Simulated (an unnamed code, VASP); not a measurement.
# Hf: VASP beside the unnamed code

Contents of POSCAR:

```
Hf
1.0
    0.0000000000      2.9408856234      2.9408856234
    2.9408856234      0.0000000000      2.9408856234
    2.9408856234      2.9408856234      0.0000000000
Hf
2
Direct
    0.5000000000      0.5000000000      0.5000000000
    0.7500000000      0.7500000000      0.7500000000
```

INCAR.step1

```
SYSTEM = Hf
  ALGO = Normal
  EDIFF = 1E-4
  ENCUT = 600
  GGA = PE
  ISMEAR = 0
  LASPH = .TRUE.
  LCHARG = .FALSE.
  LREAL = .FALSE.
  LWAVE = .TRUE.
  NELM = 80
  PREC = Accurate
  SIGMA = 0.1
```

INCAR.step2

```
SYSTEM = Hf
  ALGO = Normal
  EDIFF = 1E-6
  EDIFFG = -0.04
  ENCUT = 600
  IBRION = 2
  ISIF = 3
  ISMEAR = 0
  ISTART = 1
  LASPH = .TRUE.
  LCHARG = .FALSE.
  LMIXTAU = .TRUE.
  LREAL = .FALSE.
  LWAVE = .FALSE.
  METAGGA = R2SCAN
  NELM = 80
  NSW = 90
  PREC = Accurate
  SIGMA = 0.1
```

Contents of KPOINTS:

```
k-points
0
G
  6 6 6
  0 0 0
```

Input for the unnamed code:

```yaml
crystal:
  lattice:
    - [0.0, 2.9408856234, 2.9408856234]
    - [2.9408856234, 0.0, 2.9408856234]
    - [2.9408856234, 2.9408856234, 0.0]
  atoms:
    - { symbol: Hf, position: [0.5, 0.5, 0.5] }
    - { symbol: Hf, position: [0.75, 0.75, 0.75] }
basis:
  ecutwfc: 500
kpoints:
  mp_grid: { grid: [6, 6, 6] }
hamiltonian:
  xc: r2scan
scf:
  occupations: { method: gaussian, width: 0.1 }
  lower_state_search: "off"
output:
  forces: true
  stress: true
  eigenvalues: true
relax:
  adjacent_minimum: "off"
  f_tol: 0.04
  max_steps: 70
  cell: { stress_tol: 0.4 }
```

Alike in both runs: task relaxation of cell and atoms; functional r2SCAN; k mesh 6 × 6 × 6; occupations gaussian, width 0.1 eV; no spin polarisation.

|  | VASP | unnamed code |
| --- | --- | --- |
| version | VASP 6.6.1 | unnamed code |
| potentials or method | VASP PAW PBE potentials, release 64 (Hf_pv) | scalar-relativistic, plane waves, PAW |
| plane-wave cutoff (eV) | 600 | 500 |
| valence electrons in the cell | 20 | 52 |

VASP gave:

| Item | Value |
| --- | --- |
| gap on the k mesh at the Fermi level, each at its own relaxed structure (eV) | none |
| relaxed volume (Å³/atom) | 34.59 |
| relaxed cell length with the largest relative difference (Å) | 4.608 |
| energy change over the relaxation (meV/atom) | -191 |

**Question.** Which values does the unnamed code return?

**Answer.** gap on the k mesh at the Fermi level, each at its own relaxed structure (eV): none; relaxed volume (Å³/atom): 34.79; relaxed cell length with the largest relative difference (Å): 4.617; energy change over the relaxation (meV/atom): -200.

A gap of «none» marks a metal or a gap that the smearing closes. The two sets of potentials don't hold the same shells in valence.

Caveats: the volume moved by over 15 % (VASP); the PAW data sets were made with another functional, which shifts forces and pressure a little (VASP). The runs have no spin-orbit coupling, so splittings on Hf are missing.
